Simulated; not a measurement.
Input

```yaml
crystal:
  lattice:
    - [0.0, 2.4717227966, 2.4717227966]
    - [2.4717227966, 0.0, 2.4717227966]
    - [2.4717227966, 2.4717227966, 0.0]
  atoms:
    - { symbol: Fe, position: [0.125, 0.125, 0.125] }
    - { symbol: Fe, position: [0.875, 0.875, 0.875] }
hamiltonian:
  xc: blyp
  pseudopotentials:
    kind: paw
    paw:
      Fe: "pseudopotentials/Fe.paw"
basis:
  ecutwfc: 420
  fft_grid_basis: typed
kpoints:
  mp_grid: { grid: [18, 18, 18], shift: [0, 0, 0] }
magnetization:
  spin_polarized: false
scf:
  occupations: { method: fermi_dirac, width: 0.1 }
```

Terminal output

```
Engine: dft, x86_64-unknown-linux-gnu
Pseudopotentials: kind: paw
Pseudopotential: Fe, paw, valence charge 16, recommended cutoff 420 eV (normal) 
Functional definition: BLYP
  parameter beta = 0.0042
  parameter a = 0.04918
  parameter b = 0.132
  parameter c = 0.2533
  parameter d = 0.349
  exchange = b88_x(beta = beta)
  correlation = lyp_c(a = a, b = b, c = c, d = d)
Crystal: 2 atoms, lattice volume = 30.202 Å³
Basis set: ecut = 420 eV, 609 PW (Γ), exchange–correlation on 48×48×48 points (8 copies of the dense FFT grid, shifted against one another)
Bands: 20, of which v1, the nominal top of the filled ones, is band 16 counted from 1 (15 counted from 0)
Symmetry: 48 space group operations
Space group: Fd-3m (ITA 227), of the structure as read, at distance tolerance 3.1e-5 Å
k-points: 195 of 5832
Non-local potential: Fe, projectors of the file, l = 0: 3, l = 1: 2, l = 2: 3, l = 3: 1
PAW form: soft (Blöchl's): semilocal exchange-correlation on the pseudo side does not see the compensation charge
PAW frozen core: Fe, regenerated for the run's functional, and the local potential with it (the file was generated under x = pbe(κ = 0.804, μ = 0.2195149727645171), c = pbe(β = 0.06672455060314922))
PAW one-centre angular grid: Fe, 590 points (default); XC on 64 Gauss nodes
Initial density: superposition of atomic densities (neutral atoms: chi_scale 0, normalization atom), corrected by the library's trained network
Initial wavefunctions: pseudopotential atomic-orbital guess
Functional: x = b88, c = lyp
SCF iter   1: F=—  HF=-8974.560765 eV  |F-HF|=—  |Δ(HF+E_count)|=         —  Δρ=3.38e-2  dr2=2.88e-1  ethr=1.77e-3  ⟨swp⟩=4.3  Hψ=14883  notcnv=0
SCF iter   2: F=—  HF=-8974.515788 eV  |F-HF|=—  |Δ(HF+E_count)|=   4.50e-2  Δρ=1.05e-2  dr2=4.25e-2  ethr=8.99e-4  ⟨swp⟩=2.0  Hψ=5963  notcnv=0
SCF iter   3: F=—  HF=-8974.507510 eV  |F-HF|=—  |Δ(HF+E_count)|=   8.28e-3  Δρ=4.39e-3  dr2=9.78e-3  ethr=1.33e-4  ⟨swp⟩=1.1  Hψ=3923  notcnv=0
SCF iter   4: F=—  HF=-8974.505934 eV  |F-HF|=—  |Δ(HF+E_count)|=   1.58e-3  Δρ=1.86e-3  dr2=6.96e-4  ethr=3.06e-5  ⟨swp⟩=2.0  Hψ=5477  notcnv=0
SCF iter   5: F=—  HF=-8974.506077 eV  |F-HF|=—  |Δ(HF+E_count)|=   1.44e-4  Δρ=4.56e-4  dr2=5.91e-5  ethr=2.18e-6  ⟨swp⟩=2.5  Hψ=5371  notcnv=0
SCF iter   6: F=—  HF=-8974.506108 eV  |F-HF|=—  |Δ(HF+E_count)|=   3.03e-5  Δρ=8.49e-5  dr2=1.43e-6  ethr=1.85e-7  ⟨swp⟩=2.0  Hψ=5419  notcnv=0
SCF iter   7: F=—  HF=-8974.506111 eV  |F-HF|=—  |Δ(HF+E_count)|=   3.38e-6  Δρ=2.51e-5  dr2=1.36e-7  ethr=4.48e-9  ⟨swp⟩=2.0  Hψ=5542  notcnv=0
SCF iter   8: F=-8974.506111 eV  HF=-8974.506111 eV  |F-HF|=7.35e-9  |Δ(HF+E_count)|=   1.54e-7  Δρ=3.32e-6  dr2=1.83e-9  ethr=3.13e-10  ⟨swp⟩=2.1  Hψ=7864  notcnv=0
SCF 1 converged in 8 iterations: F = -8974.506111 eV  dr2 = 1.83e-9
SCF converged after 8 iterations
Free energy (F): -8974.506111 eV
Harris-Foulkes:  -8974.506111 eV  (|F-HF|=7.35e-9)
Internal energy: -8974.419156 eV  (E = F + TS)
E sigma→0 (E₀):  -8974.462634 eV
Entropy (-TS):   -0.086955 eV (-43.478 meV/atom)
Fermi energy:    13.269252 eV
--- Per-component energies (eV) ---
  E_band       = -589.625917
  E_kinetic    = 711.852126
  E_local      = -5393.697811  (includes V_loc(G=0)·N_el)
  E_nonlocal   = 430.273327
  E_hartree    = 2280.056982
  E_xc         = -232.320850
  E_vxc        = -298.165295  (∫ρ·V_xc dr)
  E_paw        = -2753.689017  (= ΣΔE_a)
  E_vpaw       = -600.005181  (= ΣTr[D̂ρ^β])
  E_aug_tail   = 0.001727  (compensation charges beyond the density's cutoff)
  E_ewald      = -4016.915539
  E_core_change = 0.019898  (= ΣΔE_core)
  E_smearing   = -0.086955  (= −TS)
  E_closure    = 0.000000  (closes the sum)
  Σ components = -8974.506111   (vs F -8974.506111, Δ=0.00e0)
```

Timing: the run behind this (2 atoms in its input) took 4 s of wall time on 2 threads of Intel Xeon Platinum 8259CL (Skylake/Cascade Lake). The host was shared, and the program was a development build.
